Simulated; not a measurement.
**Sr started on a Ba site in rocksalt BaO, 64 atoms, charge 0**

All numbers come from an electronic-structure code (PAW, plane waves, no spin–orbit coupling) at the single k point (¼, ¼, ¼) without its symmetry partners. The atoms were relaxed with PBEsol in a fixed cell; other functionals are single points on those atoms unless said otherwise. The valence top and gap of the host come from its small cell on a dense mesh, with the band extrema sought between the mesh points, lined up by the mean potential, PBEsol gap 1.84 eV, HSE06 (atoms relaxed with HSE06) gap 3.22 eV.

Cell: a = 10.981 Å, b = 10.981 Å, c = 10.981 Å, α = 90.00°, β = 90.00°, γ = 90.00°.

Nearest atoms after relaxation, from the placed atom (for vacancies from the middle of the vacant sites): O at 2.64 Å, O at 2.65 Å, O at 2.65 Å, O at 2.66 Å, O at 2.66 Å, O at 2.67 Å.

Chemical potentials μ are those of reference phases of the elements at zero temperature by the same functional (the usual solids, diamond for C, grey Sn, and the molecules H2, N2, O2, F2, Cl2, Br2 and S8).

```
functional  E(defect) − E(host) − Σ nμ + q·E_VBM (eV)  monopole (eV)  alignment (eV)  formation energy at E_F = VBM (eV)  moment (μB)              wall time, shared host
    PBEsol                                      -0.24           0.00            0.00                               -0.24  0 (no spin)  3.8 s on NVIDIA GB200 (relaxation)
```

**Question.** Estimate the formation energy and moment that HSE06 (atoms relaxed with HSE06) gives on these atoms.

**Answer.** -0.28 eV at E_F = VBM, moment 0 (no spin).

All elements are taken at their own reference at once; growth conditions shift these energies, within the limits that competing phases set.

One k point and a cell of this size can leave errors of several tenths of an eV in such numbers.
